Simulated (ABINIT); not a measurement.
VS:

```
V S
1.0
     2.95158    0.00000    0.00000
     0.00000    2.95158    0.00000
     0.00000    0.00000    2.95158
V S
1 1
Direct
  0.50000 0.50000 0.50000
  0.00000 0.00000 0.00000
```

The cell was built by a generator and needn't be a form met in nature.

The cell isn't the ideal one: cell taken from the last step of an earlier PBE relaxation by this program, which needn't have reached its minimum.

Base run:

| Quantity | Value |
| --- | --- |
| Program | ABINIT 10.8.3 (patched build) |
| Functional | PBE |
| Potentials or basis | JTH PAW PBE v2.0 |
| Cutoff | 544 eV |
| k mesh | 8 × 8 × 8 |
| Occupations | fermi-dirac, width 0.05 eV |
| Spin | collinear spin, ferromagnetic start |
| Starting moments | [2.0, 0.0] μB |

Its results: band gap on the k mesh none (metal or under the smearing width); pressure -0.2 GPa; net moment 0.91 μB per cell; site moments V +0.82; S -0.05 μB.

The run is repeated on the same cell with these changes: functional from PBE to PBEsol. What comes out?

Band gap on the k mesh none (metal or under the smearing width); pressure -7.2 GPa; net moment 0.90 μB per cell; site moments V +0.79; S -0.04 μB.

PBEsol binds more tightly than PBE, so the same cell stands under less pressure.

Caveats: the PAW data sets were made with another functional, which shifts forces and pressure a little (some runs).

Wall-clock times with 2 atoms in the input: PBEsol single point, 39 s; PBE band structure, 42 s. They ran on one thread of Arm Neoverse V1. Launch command: `abinit run.abi > log 2>&1`. Each time covers all that its run computed. The hosts were shared with other jobs, which can slow a run.
